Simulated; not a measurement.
Theory: DFT PBE, scalar-relativistic, plane waves, PAW. Cutoff 420 eV, Γ-centred meshes of about 0.25 Å⁻¹ or finer for metals and 0.3 Å⁻¹ for insulators (2π included), Gaussian smearing. No spin polarisation.

A search over trial structures of MgZr₂N₂ gave this relaxed cell.

```
Mg Zr N
1.0
    -1.61954    1.61954    6.66904
     1.61954   -1.61954    6.66904
     1.61954    1.61954   -6.66904
Mg Zr N
1 2 2
Cartesian
  0.0000 0.0000 0.0000
  0.0000 0.0000 8.9042
  0.0000 0.0000 4.4339
  0.0000 0.0000 11.1287
  0.0000 0.0000 2.2093
```

Question: Is it a true minimum?

Answer: As far as tested, yes. The phonons at Γ show no imaginary mode. (Phonon run: 14×14×14 k mesh, Gaussian smearing of 0.10 eV.) After random moves of the atoms it relaxes back. Other q points weren't tested. The optical modes at Γ run from 168 to 485 cm⁻¹. Mg is surrounded by 2 N at 2.21 Å and 8 Zr at 3.20 Å; Zr is surrounded by 5 N at 2.22–2.29 Å, 8 Zr at 3.17–3.24 Å and 4 Mg at 3.20 Å; around N lie 1 Mg at 2.21 Å and 5 Zr at 2.22–2.29 Å.

Phonons of metals hang on the k mesh and the smearing.

Wall-clock times, where recorded: PBE cell relaxation (5 atoms), 2.5 min on one thread; PBE phonon run, 6.5 min on 3 threads. They ran on Arm Neoverse V1. This isn't a like-for-like benchmark. The hosts were shared with other jobs. The program was a development build.
